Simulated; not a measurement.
The calculation used an electronic-structure code, DFT PBE, scalar-relativistic, plane waves, PAW. All cells share a 420 eV cutoff and Γ-centred k meshes spaced at most about 0.3 Å⁻¹ (about 0.25 or finer for metals, 2π included). No spin polarisation.

Each guess is relaxed in cell and atoms at zero pressure, on a coarse mesh first where it starts far from rest and then on a converged one. The steps can't lower the symmetry of the start, but it can rise. Energies are static (0 K, no zero-point motion).

Two unrelaxed guesses for BaY3Si:

A.

```
Ba Y Si
1.0
     5.07330    0.00000    0.00000
     0.00000    5.07330    0.00000
     0.00000    0.00000    5.07330
Ba Y Si
1 3 1
Direct
  0.50000 0.50000 0.50000
  0.00000 0.50000 0.50000
  0.50000 0.00000 0.50000
  0.50000 0.50000 0.00000
  0.00000 0.00000 0.00000
```

B.

```
Ba Y Si
1.0
     4.35022    0.00000    0.00000
    -2.17511    3.76740    0.00000
     0.00000    0.00000    8.35625
Ba Y Si
1 3 1
Direct
  0.66667 0.33333 0.50000
  0.33333 0.66667 0.50000
  0.66667 0.33333 0.18097
  0.66667 0.33333 0.81903
  0.33333 0.66667 0.00000
```

**Question.** Do they relax into the same structure? If not, which is lower?

**Answer.** No. B ends lower, by 0.39 eV/atom. A: Pm-3m at 26.1 Å³/atom → Pm-3m (antiperovskite type) at 34.0 Å³/atom; B: P-6m2 at 27.4 Å³/atom → P-6m2 at 34.3 Å³/atom. Counting Ba or Y atoms around Si (for each partner element, those within 1.25 times its shortest distance or 1.15 times the sum of covalent radii, where it is the nearest in units of that sum or under 1.3; the shortest distance is added where it is long for a bond), the end of A has Si 12 from 3.9 Å and the end of B has Si 6. End of A. Conventional cell: a = 5.540 Å. Ba is surrounded by 6 Y at 2.77 Å; Y is surrounded by 2 Ba at 2.77 Å, 4 Si at 3.92 Å and 8 Y at 3.92 Å; around Si lie 12 Y at 3.92 Å. End of B. Conventional cell: a = 4.714 Å, c = 8.921 Å. Around Ba lie 3 Y at 2.72 Å, 2 Y at 2.98 Å and 6 Ba at 4.71 Å; Y on a site of symmetry -6m2 is surrounded by 3 Ba at 2.72 Å and 6 Y at 4.04 Å; Si has 6 Y at 3.10 Å; 1 more site not described.

Ends held by symmetry can be saddle points. Neither end is the lowest form computed: that has space group Pmma (No. 51) and lies 1.01 eV/atom below the better end. Even the lowest of the cells shown lies +0.94 eV/atom against the elements. Some structure types and database cells were kept out of the candidates from the start, so a known form may be missing.
